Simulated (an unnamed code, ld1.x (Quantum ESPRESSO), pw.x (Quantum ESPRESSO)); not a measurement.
From atom to crystal: TM potential for Si

```json
{"Element": "Si", "Generator": "ld1.x (Quantum ESPRESSO) 7.5", "Type": "norm-conserving Troullier–Martins (Kleinman–Bylander form)", "Functional": "LDA (PW92)", "Relativity": "scalar-relativistic", "Frozen core": "[Ne]", "Valence charge": "4", "Reference configuration": "3s2 3p2", "Partial waves": "3s (bound): rc 1.75 bohr; 3p (bound): rc 2.05 bohr; 3d channel at 0.35 Ry: rc 1.75 bohr", "Local potential": "all-electron potential smoothed inside 1.40 bohr (lloc = -2)", "Core correction": "Bessel-smoothed model core inside 1.05 bohr"}
```

Crystal test: fcc Si in pw.x 7.5, no spin, 15³ k-points, Fermi–Dirac smearing 0.01 Ry, cutoffs 50/200 Ry. The reference is all-electron LAPW (unnamed code) with the same functional, mesh and smearing; V0 and B0 come from Birch–Murnaghan fits to the pressures at five volumes. Errors are pseudo minus all-electron; Δ is the rms difference of the E(V) curves that follow from these fits, minima aligned, over ±6 % about the mean V0. Mesh and smearing are coarse, so the numbers serve the comparison and aren't converged zero-temperature values; the lattice is a test structure that the element need not adopt.

All-electron: a0 = 3.818 Å (V0 = 13.92 Å³/atom), B0 = 90.0 GPa.

Question: How far does the potential miss the all-electron equation of state?

Answer: mean pressure error (GPa): -0.82; a0 (Å): 3.807; a0 error (%): -0.30; B0 error (%): +0.8; Δ (meV/atom): 2.5.

```csv
V (Å³/atom),P all-electron (GPa),P pseudo (GPa)
13.158,5.68,4.72
13.504,2.89,2.01
13.850,0.45,-0.36
14.196,-1.71,-2.46
14.543,-3.61,-4.30
```

Question: At the middle volume, how do free energy and pressure move when the wave cutoff is lowered (ecutrho kept at four times it)?

Answer:

```
cutoff (Ry)  shift of F (meV/atom)  shift of P (GPa)
         22                  +77.8             -0.20
         30                  +34.9             -1.16
         40                   +2.9             -0.29
```

The 8 pw.x runs together took about 38 s on one core of a shared server CPU.
